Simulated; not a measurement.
Method: DFT PBE, scalar-relativistic, plane waves, PAW. Cutoff 420 eV, Γ-centred meshes of about 0.25 Å⁻¹ or finer for metals and 0.3 Å⁻¹ for insulators (2π included), Gaussian smearing. No spin polarisation.

Temperature and zero-point effects are left out.

Compare these two cells of SrLu4Ir3, each relaxed at this level.

A.

```yaml
crystal:
  lattice:
    - [3.38978, 0.00000, 0.00000]
    - [0.00000, 3.38978, 0.00000]
    - [0.00000, 0.00000, 16.53645]
  atoms:
    - { symbol: Sr, position: [0.50000, 0.50000, 0.00000] }
    - { symbol: Lu, position: [0.00000, 0.00000, 0.80110] }
    - { symbol: Lu, position: [0.00000, 0.00000, 0.19890] }
    - { symbol: Lu, position: [0.00000, 0.00000, 0.39834] }
    - { symbol: Lu, position: [0.00000, 0.00000, 0.60166] }
    - { symbol: Ir, position: [0.50000, 0.50000, 0.29268] }
    - { symbol: Ir, position: [0.50000, 0.50000, 0.50000] }
    - { symbol: Ir, position: [0.50000, 0.50000, 0.70732] }
```

B.

```yaml
crystal:
  lattice:
    - [4.65800, 0.00000, 0.00000]
    - [0.00000, 4.65800, 0.00000]
    - [0.00000, 0.00000, 9.65141]
  atoms:
    - { symbol: Sr, position: [0.00000, 0.00000, 0.24700] }
    - { symbol: Lu, position: [0.50000, 0.00000, 0.90029] }
    - { symbol: Lu, position: [0.50000, 0.00000, 0.54858] }
    - { symbol: Lu, position: [0.00000, 0.50000, 0.90029] }
    - { symbol: Lu, position: [0.00000, 0.50000, 0.54858] }
    - { symbol: Ir, position: [0.00000, 0.00000, 0.73243] }
    - { symbol: Ir, position: [0.50000, 0.50000, 0.38600] }
    - { symbol: Ir, position: [0.50000, 0.50000, 0.73683] }
```

Question: Which would you expect to be lower, and how large is the difference?

Answer: A is lower, by 86 meV/atom. A has space group P4/mmm (No. 123), 23.8 Å³/atom and no gap on its mesh; B has space group P4mm (No. 99), 26.2 Å³/atom and no gap. Counting all near atoms (those within 1.25 times the shortest distance at each site; a plus sign parts nearer from farther groups; a slash parts the counts of unlike sites), A has Sr 4+8, Lu 4+5/8+6, Ir 8+5/8+6 and B has Sr 12, Lu 4+5/6+5, Ir 4+1/8+4/8+5. The denser one is the lower, and pressure would at first widen the difference. Both come from trial cells of a structure search, whose lowest cell (P4/mmm, 24.8 Å³/atom) lies 36 meV/atom below the lower of the two.

Spin–orbit coupling, which can matter for Ir, is left out. A magnetic state wasn't ruled out in cells without spin, among them P4/mmm. Cells relaxed within their symmetry can be saddle points. Some candidate types were left out of the draw beforehand, so a known form may be missing.

Wall-clock times with 8 atoms in the input, where recorded: PBE single point, 2.1 min; PBE cell relaxation (3 runs), 9.8 to 18 min each. They ran on one thread of Intel Xeon at 2.5 GHz (Skylake/Cascade Lake). Launch command: `dft run input.yaml --threads 1 --pin off --max-ram 2560MiB --backend cpu --events-out ev --progress --plain --runs-dir out`. The times give a sense of scale, and aren't a controlled comparison. The hosts were shared, and the program was a development build.
